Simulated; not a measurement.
## Li started on a Mg site in rocksalt MgO, 128 atoms, charge −2

All numbers come from an electronic-structure code (PAW, plane waves, no spin–orbit coupling) at the single k point (¼, ¼, ¼) without its symmetry partners. The atoms were relaxed with PBEsol in a fixed cell; other functionals are single points on those atoms unless said otherwise. The valence top and gap of the host come from its small cell on a dense mesh, with the band extrema sought between the mesh points, lined up by the mean potential, PBEsol gap 4.62 eV, r²SCAN gap 5.61 eV. The charge correction uses an assumed dielectric constant of 9.8.

Cell: a = 11.920 Å, b = 11.920 Å, c = 11.920 Å, α = 60.00°, β = 60.00°, γ = 60.00°.

Nearest atoms after relaxation, from the placed atom (for vacancies from the middle of the vacant sites): O at 2.16 Å, O at 2.16 Å, O at 2.16 Å, O at 2.16 Å, O at 2.16 Å, O at 2.16 Å, Mg at 2.93 Å, Mg at 2.93 Å.

Chemical potentials μ are those of reference phases of the elements at zero temperature by the same functional (the usual solids, diamond for C, grey Sn, and the molecules H2, N2, O2, F2, Cl2, Br2 and S8).

| functional | E(defect) − E(host) − Σ nμ + q·E_VBM (eV) | monopole (eV) | alignment (eV) | formation energy at E_F = VBM (eV) | moment (μB) | wall time, shared host |
| --- | --- | --- | --- | --- | --- | --- |
| PBEsol | 8.16 | 0.80 | 0.06 | 9.02 | 0.0 | 10 s on NVIDIA GB300 (relaxation) |
| r²SCAN | 9.53 | 0.80 | 0.07 | 10.40 | 0.0 | 17 s on NVIDIA GB300 |

r²SCAN one-electron levels near the gap (the ten most localised at most), from the host's valence top, not corrected for the charge's images:

```tsv
level (eV)	spin	filling	atoms sharing it	element of the atom with most weight
-0.17	up	1.00	18.4	O
-0.17	down	1.00	18.4	O
-0.17	up	1.00	18.6	O
-0.17	down	1.00	18.6	O
-0.04	up	1.00	51.6	spread
-0.04	down	1.00	51.6	spread
-0.04	up	1.00	51.8	spread
-0.04	down	1.00	51.8	spread
5.82	up	0.50	127.0	spread
5.82	down	0.50	127.0	spread
```

The charge may sit partly in a band of the host, at the cell's one k point and not at the band edge; then the formation energy is too high and the charge correction doesn't apply as it stands.

All elements are taken at their own reference at once; growth conditions shift these energies, within the limits that competing phases set.

One k point and a cell of this size can leave errors of several tenths of an eV in such numbers.
